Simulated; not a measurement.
**K2Te (antifluorite): gap against strain (xy shear, engineering strain (angle))**

K2Te built on the antifluorite prototype, relaxed with r2SCAN in a plane-wave code, then strained (xy shear, engineering strain (angle); angles, axes as in the cell below) with the atoms relaxed again within the symmetry that is left. The symmetry is Fm-3m (No. 225, cubic); a = 8.182 Å in the conventional setting, 45.64 Å³ an atom. Te has 8 K at 3.54 Å; K has 4 Te at 3.54 Å. Spin-unpolarised throughout; all numbers are computed.

```
CELL_PARAMETERS angstrom
0.00000 4.09087 4.09087
4.09087 0.00000 4.09087
4.09087 4.09087 0.00000
ATOMIC_POSITIONS crystal
Te 0.00000 0.00000 0.00000
K 0.25000 0.25000 0.25000
K 0.75000 0.75000 0.75000
```

Gaps are the least over each mesh (PBE 6×6×6, r2SCAN 6×6×6, HSE06 4×4×4 when unstrained) and the special points, which keep their unstrained names; stress is the change from the unstrained cell, compression positive.

```csv
strain (%),"gap, PBE (eV)","gap, r2SCAN (eV)","gap, HSE06 (eV)","edges, HSE06","xy stress, r2SCAN (GPa)","energy rise, r2SCAN (meV/atom)"
-3.57,2.149,2.557,2.901,L → Γ,+0.25,1.2
-2.0,2.165,2.573,2.918,L → Γ,+0.14,0.4
0.0,2.183,2.591,2.935,L → Γ,0.00,0.0
+5.35,2.126,2.534,2.880,L → Γ,-0.37,2.8
```

Spin-orbit coupling is left out, which matters wherever the heavy atoms make up the band edges.

The meshes of the hybrids are coarse, so their gaps aren't converged to the digits shown.

Wall times with 3 atoms in the input: PBE single point (4 runs), 1.9 to 5.3 s each; r2SCAN single point (4 runs), 4.4 to 12 s each; HSE06 single point (4 runs), 38 s to 2.1 min each. They ran on 2 to 4 threads of Arm Neoverse N1 (where recorded). This isn't a like-for-like benchmark. Some hosts were shared, and the program was a development build.
